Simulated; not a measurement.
How much do the gradients of NaVAsO5 depend on the method?

Cell: a computed structure from the Materials Project (it need not be an observed phase), its atoms then relaxed with PBE in this cell.

```yaml
crystal:
  lattice:
    - [6.80705, 0.00000, 0.00000]
    - [0.00000, 8.87978, 0.00000]
    - [-3.00440, 0.00000, 6.55907]
  atoms:
    - { symbol: Na, position: [0.24228, 0.57925, 0.23052] }
    - { symbol: Na, position: [0.75772, 0.07925, 0.26948] }
    - { symbol: Na, position: [0.75772, 0.42075, 0.76948] }
    - { symbol: Na, position: [0.24228, 0.92075, 0.73052] }
    - { symbol: V, position: [0.74488, 0.73933, 0.52353] }
    - { symbol: V, position: [0.25512, 0.23933, 0.97647] }
    - { symbol: V, position: [0.25512, 0.26067, 0.47647] }
    - { symbol: V, position: [0.74488, 0.76067, 0.02353] }
    - { symbol: As, position: [0.24945, 0.56485, 0.74789] }
    - { symbol: As, position: [0.75055, 0.06485, 0.75211] }
    - { symbol: As, position: [0.75055, 0.43515, 0.25211] }
    - { symbol: As, position: [0.24945, 0.93515, 0.24789] }
    - { symbol: O, position: [0.43388, 0.69220, 0.90270] }
    - { symbol: O, position: [0.56612, 0.19220, 0.59730] }
    - { symbol: O, position: [0.56612, 0.30780, 0.09730] }
    - { symbol: O, position: [0.43388, 0.80780, 0.40270] }
    - { symbol: O, position: [0.63714, 0.54331, 0.38004] }
    - { symbol: O, position: [0.36286, 0.04331, 0.11996] }
    - { symbol: O, position: [0.36286, 0.45669, 0.61996] }
    - { symbol: O, position: [0.63714, 0.95669, 0.88004] }
    - { symbol: O, position: [0.75292, 0.69007, 0.74811] }
    - { symbol: O, position: [0.24708, 0.19007, 0.75189] }
    - { symbol: O, position: [0.24708, 0.30993, 0.25189] }
    - { symbol: O, position: [0.75292, 0.80993, 0.24811] }
    - { symbol: O, position: [0.84509, 0.95566, 0.60891] }
    - { symbol: O, position: [0.15491, 0.45566, 0.89109] }
    - { symbol: O, position: [0.15491, 0.04434, 0.39109] }
    - { symbol: O, position: [0.84509, 0.54434, 0.10891] }
    - { symbol: O, position: [0.05120, 0.82161, 0.07987] }
    - { symbol: O, position: [0.94880, 0.32161, 0.42013] }
    - { symbol: O, position: [0.94880, 0.17839, 0.92013] }
    - { symbol: O, position: [0.05120, 0.67839, 0.57987] }
```

Atoms are numbered from 1 in the order listed; like atoms form one site, named after its first atom.

First run. The numbers come from a DFT calculation (PBE, plane waves and PAW, scalar-relativistic, collinear spin, 420 eV cutoff, Γ-centred 6×4×5 k-points, Fermi–Dirac smearing 0.05 eV). Start moments as typed (μB): 0 0 0 0 -1 1 1 -1 0 0 0 0 0 0 0 0 0 0 0 0 0 0 0 0 0 0 0 0 0 0 0 0 by atom.

```
site  atom  V_zz (10²¹ V/m²)     η  m (μB)
  Na     1              1.06  0.31    0.00
   V     5              1.26  0.68   -0.67
  As     9             -1.30  0.35    0.00
 O13    13             13.90  0.17    0.00
 O17    17             13.19  0.26    0.00
 O21    21             -1.06  0.88    0.07
 O25    25             13.30  0.30    0.00
 O29    29             13.84  0.23   -0.01
```

Second run. The same atoms and settings, except that the functional is r2SCAN and the cutoff is 500 eV.

Question: What does the second run give?

Answer: 

```csv
site,atom,V_zz,η,change of V_zz,m (μB)
Na,1,1.12,0.30,+0.06,0.00
V,5,2.08,0.27,+0.82,-0.73
As,9,-1.46,0.32,-0.16,0.00
O13,13,14.21,0.18,+0.31,0.00
O17,17,13.57,0.24,+0.38,0.00
O21,21,-0.84,0.98,+0.22,0.10
O25,25,13.70,0.29,+0.40,0.00
O29,29,14.18,0.23,+0.34,-0.01
```

The largest change of V_zz is on V, from 1.26 to 2.08. In per cent, |V_zz| changes by +6 on Na, +65 on V, +13 on As, -20 to +3 on O (all sites that start above 0.5). Where |V_zz| stays above 0.1, η moves most on V, from 0.68 to 0.27. The absolute magnetisation of the cell goes from 4.7 to 5.1 μB.

The magnetic order is the one that the run reached from its start moments, not necessarily the measured one.
For the first run: With a gap of 0.5 eV on this mesh, the gradients can still move by some per cent as the k-mesh gets denser.
For the second run: At this cell the r2SCAN pressure is -7 GPa, so with r2SCAN the cell would shrink if it were relaxed. The entry's cell may itself be off. The largest force is 0.6 eV/Å, so the atoms aren't at the calculated equilibrium and relaxing them would move these values. The program didn't check the stability of this electronic state in full, so a lower one may lie near.

Of two timed runs behind this (inputs of 32 atoms), the shorter took 9.9 min of wall time and the longer 17 min, on 4 threads of Arm Neoverse V1. Launch command: `dft run input.yaml --threads 4 --pin off --max-ram 8192MiB --backend cpu --events-out ev --progress --plain --runs-dir out`. The hosts were shared, and the program was a development build.
